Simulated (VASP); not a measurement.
Sc (an interface model), 12 atoms in the cell. The cell holds a interface, 12 atoms: a = 3.273 Å, b = 3.273 Å, c = 30.569 Å, α = 90.00°, β = 90.00°, γ = 120.00°. The cell was built by a generator and needn't be a form met in nature.

```yaml
Program: VASP 6.6.1
Task: relaxation of cell and atoms
Functional: PBEsol
Potentials_or_basis: VASP PAW PBE potentials, release 64 (Sc_sv)
Cutoff: 520 eV
k_mesh: 16 × 16 × 3
Occupations: methfessel-paxton, width 0.1 eV
Spin: no spin polarisation
Dipole_correction: no
Further_INCAR_settings: ALGO = Normal; EDIFF = 1e-06; IBRION = 2; EDIFFG = -0.01; NSW = 90; ISIF = 3
```

Potentials or basis: VASP PAW PBE potentials, release 64 (Sc_sv).

Run with:

```sh
$ cat potpaw_PBE.64/Sc_sv/POTCAR > POTCAR
$ mpirun -np 4 vasp_std > vasp.out
```

Hardware: 4 MPI ranks on Intel(R) Xeon(R) Platinum 8488C (Sapphire Rapids) (shared host).

Question: Estimate the wall time of this run.

Answer: Wall time 29 min on 4 MPI ranks on Intel(R) Xeon(R) Platinum 8488C (Sapphire Rapids), on a shared host, peak memory 1.2 GiB a rank. Counts: scf iterations 49, k points 81, ion steps 5.
